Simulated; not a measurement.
HgS: computed DOS

```cif
data_structure
_symmetry_space_group_name_H-M 'P6_3mc'
_symmetry_Int_Tables_number 186
_cell_length_a 4.2395
_cell_length_b 4.2395
_cell_length_c 6.9168
_cell_angle_alpha 90.000
_cell_angle_beta 90.000
_cell_angle_gamma 120.000
_cell_volume 107.66
loop_
_atom_site_label
_atom_site_type_symbol
_atom_site_symmetry_multiplicity
_atom_site_Wyckoff_symbol
_atom_site_fract_x
_atom_site_fract_y
_atom_site_fract_z
_atom_site_occupancy
Hg1 Hg 2 b 0.33333 0.66667 0.99974 1
S1 S 2 b 0.33333 0.66667 0.37626 1
```

The runs use the primitive cell with vectors (4.240, 0.000, 0.000), (-2.120, 3.672, 0.000), (0.000, 0.000, 6.917) Å, to which the k mesh refers.

The structure comes from a relaxation in the same program, started in the wurtzite type, and has space group P6_3mc. Whether it is a known phase or the ground state wasn't checked.

No spin–orbit coupling, which matters for the heavy atoms here.

These are results of DFT, PBE, all-electron LAPW, scalar-relativistic, not measurements.

The runs use a Γ-centred 12×12×6 k mesh, Fermi–Dirac smearing of 0.05 eV, basis error target 1 meV/atom, no spin polarisation.

States per eV and cell, averaged over 0.6 eV, from -7.0 to 5.4 eV, with energies (bin centres) from the Fermi level; empty bins are left out. The partial columns, the largest 4 alone, are projections on Löwdin-orthogonalised atomic shells (those that the program's projection atoms carry: the occupied ones and, for some elements, an empty d or f shell; other empty shells have no column), summed over atoms of an element. Weights on diffuse s and p shells depend on that basis and aren't pure angular character.

```tsv
E (eV)	total	Hg 5d	S 3p	Hg 6s	S 3s
-6.8	9.33	7.84	1.32	0.15	0.00
-6.2	18.57	17.10	1.14	0.26	0.02
-5.6	5.43	4.88	0.18	0.19	0.17
-5.0	1.63	0.29	0.71	0.57	0.03
-4.4	2.35	0.55	0.96	0.68	0.13
-3.8	1.26	0.30	0.50	0.33	0.11
-3.2	0.89	0.17	0.44	0.18	0.08
-2.6	2.13	0.25	1.61	0.13	0.06
-2.0	3.48	0.38	2.83	0.09	0.04
-1.4	4.93	0.58	4.09	0.05	0.02
-0.8	2.80	0.36	2.34	0.01	0.00
-0.2	0.52	0.07	0.44	0.00	0.00
0.4	0.05	0.00	0.02	0.01	0.00
1.0	0.20	0.01	0.09	0.08	0.02
1.6	0.74	0.01	0.28	0.35	0.05
2.2	2.31	0.02	0.83	1.09	0.10
2.8	2.90	0.02	1.12	1.33	0.05
3.4	0.47	0.00	0.21	0.23	0.00
4.6	1.59	0.01	0.10	0.06	0.00
5.2	3.91	0.02	0.20	0.10	0.00
```

(1) Where is the centre of the filled Hg 5d states between -14 eV and the top of the filled states?

Results:

(1) -5.97 eV from the Fermi level.

Run time: the run behind this (4 atoms in its input) took 4.2 min of wall time on one thread of Arm Neoverse V1, with a peak memory of 0.75 GiB. Launch command: `dft run input.yaml --threads 1 --pin off --max-ram 3072MiB --backend cpu --events-out ev --progress --plain --runs-dir out`. The host was shared, so the time is rough. The program was a development build.
